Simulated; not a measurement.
A relaxed cell of Ga₂BSb₃ is given with its symmetry left out. The cell was found from a structure generator's guess, not taken from experiment.

Level of theory: DFT PBE, scalar-relativistic, plane waves, PAW. Cutoff 420 eV, Γ-centred mesh, Gaussian smearing, no spin polarisation.

```yaml
crystal:
  lattice:
    - [4.17068, 0.00000, 0.00000]
    - [-2.08534, 3.61191, 0.00000]
    - [0.00000, 0.00000, 10.33383]
  atoms:
    - { symbol: Ga, position: [0.66667, 0.33333, 0.32167] }
    - { symbol: Ga, position: [0.33333, 0.66667, 0.67662] }
    - { symbol: B, position: [0.00000, 0.00000, 0.99586] }
    - { symbol: Sb, position: [0.66667, 0.33333, 0.06266] }
    - { symbol: Sb, position: [0.33333, 0.66667, 0.41918] }
    - { symbol: Sb, position: [0.00000, 0.00000, 0.77401] }
```

The zero of energy is the elements' standard structures at the same level; no fitted shifts are applied.

**Question.** What space group does it have?

**Answer.** P3m1 (No. 156), with Ga and B ordered on zinc blende sites. Conventional cell: a = 4.171 Å, c = 10.334 Å. Ga on its first site has 4 Sb at 2.61–2.68 Å; around Ga on its second site lie 4 Sb at 2.61–2.66 Å; B is surrounded by 1 Sb at 2.29 Å and 3 Sb at 2.50 Å; Sb on its first site has 3 B at 2.50 Å and 1 Ga at 2.68 Å; 2 more sites not described.

**Question.** How far does it lie from the elements in energy?

**Answer.** +0.16 eV/atom. The separate elements lie lower, so it is unstable against them.

**Question.** Is it a metal?

**Answer.** Yes, bands cross the Fermi level on the 12×12×4 mesh, though with few states there, as in a semimetal.

The last run used a 12×12×4 mesh (in the run's order of axes) for its 6-atom cell and Gaussian smearing of 0.10 eV. Spin–orbit coupling, which can matter for Sb, is left out. A structure relaxed within its symmetry needn't be a true minimum. Another cell of Ga2BSb3 relaxed alike, in I-4m2, lies 19 meV/atom lower, so this cell isn't the stable form at this level.

Wall time of the runs with 6 atoms in the input, where recorded: PBE single point, 7 s; PBE cell relaxation (3 runs), 46 s to 6.7 min each. They ran on one thread of Intel Xeon Platinum 8259CL (Skylake/Cascade Lake). Launch command: `dft run input.yaml --threads 1 --pin off --max-ram 2560MiB --backend cpu --events-out ev --progress --plain --runs-dir out`. This isn't a like-for-like benchmark. The hosts were shared with other jobs. The program was a development build.
